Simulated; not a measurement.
Molecular dynamics on a 2×2×1 supercell (16 atoms) of InGaBi2 (ordering on zincblende), relaxed with r2SCAN. Forces come from r2SCAN: a Langevin thermostat at fixed volume, 100 K, steps of 3 fs. Computed, non-magnetic; the trajectory is short and the cell small, so nothing here is a converged average. The structure comes from a prototype and may be hypothetical.

```yaml
crystal:
  lattice:
    - [9.2871047261, 0.0, 0.0]
    - [0.0, 9.2871047261, 0.0]
    - [0.0, 0.0, 6.5464244165]
  atoms:
    - { symbol: Ga, position: [0.0, 0.0, 0.0] }
    - { symbol: Bi, position: [0.0, 0.25, 0.233698358] }
    - { symbol: In, position: [0.25, 0.25, 0.5] }
    - { symbol: Bi, position: [0.25, 0.0, 0.766301642] }
    - { symbol: Ga, position: [0.0, 0.5, 0.0] }
    - { symbol: Bi, position: [0.0, 0.75, 0.233698358] }
    - { symbol: In, position: [0.25, 0.75, 0.5] }
    - { symbol: Bi, position: [0.25, 0.5, 0.766301642] }
    - { symbol: Ga, position: [0.5, 0.0, 0.0] }
    - { symbol: Bi, position: [0.5, 0.25, 0.233698358] }
    - { symbol: In, position: [0.75, 0.25, 0.5] }
    - { symbol: Bi, position: [0.75, 0.0, 0.766301642] }
    - { symbol: Ga, position: [0.5, 0.5, 0.0] }
    - { symbol: Bi, position: [0.5, 0.75, 0.233698358] }
    - { symbol: In, position: [0.75, 0.75, 0.5] }
    - { symbol: Bi, position: [0.75, 0.5, 0.766301642] }
kpoints:
  mp_grid: { grid: [2, 2, 2] }
hamiltonian:
  xc: r2scan
scf:
  occupations: { method: fermi_dirac, width: 0.02 }
md:
  ensemble: nvt_langevin
  temperature: 100
  timestep: 3.0
  n_steps: 30
  initial_velocities: maxwell_boltzmann
  seed: 2934
```

Run as `dft run input.yaml --threads 4 --pin off --max-ram 3686MiB --backend cpu --events-out ev --progress --plain --runs-dir out`. It ended after 7.7 min on 4 threads of Arm Neoverse V1, with other jobs on the host, load about 1.0 per core; peak host memory 3.2 GiB.

| step | t (fs) | T (K) | free energy F from step 0 (meV/atom) | kinetic energy (meV/atom) | largest force (eV/Å) |
| --- | --- | --- | --- | --- | --- |
| 0 | 0 | 94 | 0.0 | 12.1 | 0.03 |
| 1 | 3 | 93 | 0.0 | 12.0 | 0.06 |
| 2 | 6 | 95 | 0.2 | 12.3 | 0.09 |
| 3 | 9 | 97 | 0.4 | 12.6 | 0.13 |
| 4 | 12 | 106 | 0.7 | 13.7 | 0.17 |
| 5 | 15 | 105 | 1.1 | 13.6 | 0.21 |
| 6 | 18 | 105 | 1.6 | 13.6 | 0.26 |
| 7 | 21 | 100 | 2.2 | 12.9 | 0.31 |
| 8 | 24 | 96 | 2.7 | 12.4 | 0.35 |
| 9 | 27 | 95 | 3.4 | 12.3 | 0.39 |
| 10 | 30 | 89 | 4.0 | 11.5 | 0.43 |
| 11 | 33 | 88 | 4.7 | 11.3 | 0.49 |
| 12 | 36 | 82 | 5.3 | 10.7 | 0.54 |
| 13 | 39 | 81 | 5.9 | 10.4 | 0.58 |
| 14 | 42 | 71 | 6.3 | 9.2 | 0.62 |
| 15 | 45 | 63 | 6.7 | 8.2 | 0.64 |
| 16 | 48 | 65 | 7.0 | 8.5 | 0.66 |
| 17 | 51 | 75 | 7.2 | 9.7 | 0.67 |
| 18 | 54 | 66 | 7.4 | 8.6 | 0.67 |
| 19 | 57 | 68 | 7.6 | 8.8 | 0.68 |

The temperature starts at 94 K, is lowest at step 15 (63 K, 45 fs) and ends at 68 K. The thermostat hasn't had time to restore it. The atoms start on their lattice sites with kinetic energy alone, so much of it first passes into potential energy. By the last step the atoms have moved 0.06 Å in the root mean square, the drift of the whole cell taken out, 0.11 Å at most. The job's limit cut the run after 19 of 30 steps.

Positions (Å) and forces (eV/Å) at step 19:
```
Ga  -0.003   0.032   0.028    -0.135  -0.241   0.118
Bi   0.024   2.336   1.537     0.068   0.037   0.048
In   2.375   2.352   3.255    -0.116  -0.159   0.077
Bi   2.235  -0.014   4.996     0.449   0.477   0.170
Ga   0.017   4.672   0.047    -0.296  -0.157  -0.041
Bi   0.043   6.941   1.557    -0.129   0.357   0.129
In   2.330   6.965   3.379     0.037  -0.193  -0.474
Bi   2.249   4.630   5.038     0.426  -0.098  -0.056
Ga   4.662  -0.023  -0.057    -0.331   0.020   0.067
Bi   4.655   2.295   1.498     0.056   0.140  -0.116
In   6.978   2.367   3.227    -0.062  -0.202   0.166
Bi   6.981   0.030   5.032     0.059  -0.120  -0.411
Ga   4.661   4.638  -0.074    -0.209   0.045   0.299
Bi   4.615   6.981   1.535    -0.080  -0.197  -0.073
In   6.938   6.939   3.246     0.154   0.271   0.070
Bi   6.986   4.649   5.006     0.108   0.021   0.028
```
